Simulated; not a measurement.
Single run: SiP

Launch command:

```bash
dft run input.yaml --threads 1 --pin off --max-ram 2560MiB --backend cpu --events-out ev --progress --plain --runs-dir out
```

Input:

```yaml
crystal:
  lattice:
    - [3.02503, 0.0, 0.0]
    - [0.0, 3.02503, 0.0]
    - [0.0, 0.0, 3.02503]
  atoms:
    - { symbol: Si, position: [0.5, 0.5, 0.5], spin: 2.0 }
    - { symbol: P, position: [0.0, 0.0, 0.0] }
  symmetry: { tolerance: 0.0003 }
kpoints:
  mp_grid: { grid: [6, 6, 6], shift: [0, 0, 0] }
scf:
  occupations: { method: fermi_dirac }
  max_iter: 50
hamiltonian:
  pseudopotentials: { kind: paw }
  xc: pbe
basis:
  ecutwfc: 420
output:
  forces: true
  stress: true
  eigenvalues: true
```

Origin of the cell: a known structure type with other elements, at an estimated volume, so it need not be a known compound.

Output:

```
Error: inconsistent input (magnetization.spin_polarized): false but per-atom `spin:`, `per_species`, `initial_magnetization`, `magnetic_field`, or `spin_locking` is set
```

**Question.** Why did it fail?

**Answer.** It holds a moment without spin polarisation: `magnetization` left out; `crystal.atoms[0].spin` typed as 2.0. The input was rejected before any iteration.

Cost: the run behind this (2 atoms in its input) lasted 0.02 s of wall time on one thread of Arm Neoverse N1. The host was shared, and the program was a development build.
